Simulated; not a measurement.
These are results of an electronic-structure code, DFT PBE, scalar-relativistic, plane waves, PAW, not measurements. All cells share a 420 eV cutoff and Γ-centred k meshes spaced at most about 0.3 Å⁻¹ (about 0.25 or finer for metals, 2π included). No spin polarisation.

Temperature and zero-point effects are left out.

**Question.** Order these relaxed structures of Al₂VN₃ by energy, lowest first, with the energy over the lowest of them.
A.

```
Al V N
1.0
     4.96538    0.00000    0.00000
     0.00000    2.84943    0.00000
    -0.08636    0.00000    7.24552
Al V N
4 2 6
Direct
  0.08498 0.75000 0.34082
  0.57753 0.25000 0.33325
  0.91502 0.25000 0.65918
  0.42247 0.75000 0.66675
  0.22016 0.25000 0.00223
  0.77984 0.75000 0.99777
  0.08848 0.75000 0.81451
  0.58824 0.25000 0.82681
  0.91152 0.25000 0.18549
  0.41176 0.75000 0.17319
  0.25199 0.25000 0.50003
  0.74801 0.75000 0.49997
```

B.

```
Al V N
1.0
     1.41844    0.81894    7.30951
    -1.41844    0.81894    7.30951
     0.00000   -1.63788    7.30951
Al V N
2 1 3
Cartesian
  0.0000 0.0000 10.8931
  0.0000 0.0000 1.2313
  0.0000 0.0000 13.4168
  0.0000 0.0000 4.8041
  0.0000 0.0000 7.4164
  0.0000 0.0000 17.0583
```

C.

```
Al V N
1.0
     2.80906    0.00000    0.00000
    -1.40453    2.43271    0.00000
     0.00000    0.00000    7.76693
Al V N
2 1 3
Direct
  0.66667 0.33333 0.66620
  0.66667 0.33333 0.33380
  0.66667 0.33333 0.00000
  0.33333 0.66667 0.83089
  0.33333 0.66667 0.16911
  0.33333 0.66667 0.50000
```

**Answer.** B (0 meV/atom), A (55 meV/atom), C (382 meV/atom). Forms: B R3m; A P2_1/m; C P-6m2. Counting N atoms around Al and V (those within 1.25 times the shortest such distance or 1.15 times the sum of covalent radii): B has Al 6, V 6; A has Al 6, V 6; C has Al 6, V 6. Origin: A and B, each invented, then shaken at random and relaxed again; C, invented. Shaken at random and relaxed again, C falls into B, 0.38 eV/atom lower, so it is a saddle point or a shallow minimum.

Cells without such a test can be saddle points. Some structure types and database cells were kept out of the candidates from the start, so a known form may be missing.
